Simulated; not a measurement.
**Ti and Al on the sites of rock salt: ordering energies of Ti₂Al₃N₅**

Level of theory: DFT PBE, scalar-relativistic, plane waves, PAW. All cells share a 420 eV cutoff and Γ-centred k meshes spaced at most about 0.3 Å⁻¹ (about 0.25 or finer for metals, 2π included). No spin polarisation.

Temperature and zero-point effects are left out. Each row is a relaxed arrangement of Ti and Al on shared sites of the rock salt type. The column n gives the unlike atoms among the 12 nearest shared sites, averaged over those sites; energies count from the lowest row.

| row | space group | source | atoms | n (of 12) | V (Å³/atom) | gap on mesh (eV) | ΔE (meV/atom) |
| --- | --- | --- | --- | --- | --- | --- | --- |
| 1 | I4/mmm (No. 139) | invented | 10 | 3.20 | 8.95 | 0 | 0 |
| 2 | R-3m (No. 166) | invented | 10 | 4.80 | 8.94 | 0 | ? |
| 3 | I4/mmm (No. 139) | invented | 10 | 6.40 | 9.02 | 0 | 96 |

The cell of row 2:

```cif
data_structure
_symmetry_space_group_name_H-M 'P 1'
_symmetry_Int_Tables_number 1
_cell_length_a 12.2863
_cell_length_b 12.2863
_cell_length_c 12.2863
_cell_angle_alpha 13.613
_cell_angle_beta 13.613
_cell_angle_gamma 13.613
_cell_volume 89.40
loop_
_atom_site_label
_atom_site_type_symbol
_atom_site_fract_x
_atom_site_fract_y
_atom_site_fract_z
_atom_site_occupancy
Ti1 Ti 0.09941 0.09941 0.09941 1
Ti2 Ti 0.90059 0.90059 0.90059 1
Al1 Al 0.69893 0.69893 0.69893 1
Al2 Al 0.30107 0.30107 0.30107 1
Al3 Al 0.50000 0.50000 0.50000 1
N1 N 0.39670 0.39670 0.39670 1
N2 N 0.00000 0.00000 0.00000 1
N3 N 0.60330 0.60330 0.60330 1
N4 N 0.19794 0.19794 0.19794 1
N5 N 0.80206 0.80206 0.80206 1
```

Q: Take rows 1 and 3 to fix a model with nearest pairs alone, and estimate the missing value.

A: The slope is (96 − 0)/(6.40 − 3.20) = 30 meV/atom for each unlike neighbour. At n = 4.80 that gives 0 + (30) × (4.80 − 3.20) = 48 meV/atom. The computed value is 53 meV/atom, so the model is off by -5. For this one row the model comes near; strain from unlike sizes and farther pairs are left out.

Only small cells were tried; in real samples the shared sites are often disordered. Some candidate types were left out of the draw beforehand, so a known form may be missing.

The energy rises with the number of unlike neighbours in all three rows, so on these shared sites Ti and Al prefer their own kind. This matches the known tendency of cubic titanium aluminium nitride to separate into Ti-rich and Al-rich regions. The likely electronic reason is that Ti(III) keeps one d electron in metal-type t2g states, which gain from overlap with neighbouring Ti, whereas Al(III) has no valence d states to offer and interrupts that network. Size mismatch probably adds to the cost: in the printed cell, nitrogen layers between Ti and Al lie closer to the Al side, giving shorter Al–N than Ti–N bonds. Volume doesn't follow the same order, since row 2 is marginally denser than row 1, so it can't serve as a simple measure of the penalty. The near-linear energies support an effective pair preference but don't separate its electronic and elastic parts. Without the energies of the binary nitrides, the driving force for full decomposition remains undetermined.

Cost: 3 of the runs behind this (PBE cell relaxation; inputs of 10 atoms) needed 38 s to 1.7 min of wall time each, on 4 threads of various Arm Neoverse and Intel Xeon processors. Launch command: `dft run input.yaml --threads 4 --pin off --max-ram 8192MiB --backend cpu --events-out ev --progress --plain --runs-dir out`. The hosts were shared with other jobs. The program was a development build.
